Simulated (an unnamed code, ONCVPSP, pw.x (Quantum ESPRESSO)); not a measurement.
From atom to crystal: ONCV potential for phosphorus (P)

```json
{"Element": "P", "Generator": "ONCVPSP 4.0.1", "Type": "optimised norm-conserving Vanderbilt (ONCV)", "Functional": "PBE", "Relativity": "scalar-relativistic", "Frozen core": "[Ne]", "Valence charge": "5", "Reference configuration": "3s2 3p3", "Partial waves": "3s: rc 1.40 bohr, ncon 4, nbas 9, qcut 4.9 1/bohr, 2 projectors, debl 1.8 Ha; 3p: rc 1.70 bohr, ncon 4, nbas 9, qcut 5.8 1/bohr, 2 projectors, debl 1.1 Ha; d scattering state at 0.18 Ha: rc 1.50 bohr, ncon 5, nbas 8, qcut 7.5 1/bohr, 2 projectors, debl 1.1 Ha", "Local potential": "polynomial inside 1.00 bohr (lpopt 5, dvloc0 6 Ha)", "Core correction": "Teter function, fcfact 4.5, rcfact 1.6"}
```

Atomic tests: cutoffs needed: 10 Ha and 14 Ha (the cutoffs (Ha) at which the residual kinetic energy of the hardest occupied pseudo-wave falls to 1 and 0.1 mHa per electron) The cutoffs count occupied waves only; projector 2 of the s channel, the hardest unoccupied one, needs 40 Ha at the loose tolerance.; ghost test: no bound ghost flagged; GHOST(+) flagged for s at 178.0 eV; largest excitation error: -21 meV (all-electron minus pseudo) for 3s2 3p0, out of 4 test configurations.

Crystal test: fcc P in pw.x 7.5, no spin, 14³ k-points, Fermi–Dirac smearing 0.01 Ry, cutoffs 50/200 Ry. The reference is all-electron LAPW (unnamed code) with the same functional, mesh and smearing; V0 and B0 come from Birch–Murnaghan fits to the pressures at five volumes. Errors are pseudo minus all-electron; Δ is the rms difference of the E(V) curves that follow from these fits, minima aligned, over ±6 % about the mean V0. Mesh and smearing are coarse, so the numbers serve the comparison and aren't converged zero-temperature values; the lattice is a test structure that the element need not adopt.

All-electron: a0 = 3.878 Å (V0 = 14.58 Å³/atom), B0 = 88.9 GPa.

Problem. How far does the potential miss the all-electron equation of state?

Solution. mean pressure error (GPa): -0.48; a0 (Å): 3.870; a0 error (%): -0.19; B0 error (%): -1.2; Δ (meV/atom): 1.7.

| V (Å³/atom) | P all-electron (GPa) | P pseudo (GPa) |
| --- | --- | --- |
| 14.029 | 3.66 | 3.03 |
| 14.398 | 1.11 | 0.57 |
| 14.767 | -1.13 | -1.60 |
| 15.136 | -3.12 | -3.52 |
| 15.505 | -4.89 | -5.24 |

Problem. At the middle volume, how do free energy and pressure move when the wave cutoff is lowered (ecutrho kept at four times it)?

Solution.

| cutoff (Ry) | shift of F (meV/atom) | shift of P (GPa) |
| --- | --- | --- |
| 22 | +73.6 | -1.63 |
| 30 | +21.6 | +0.08 |
| 40 | +5.2 | -0.10 |

The 8 pw.x runs together took about 29 s on one core of a shared server CPU.
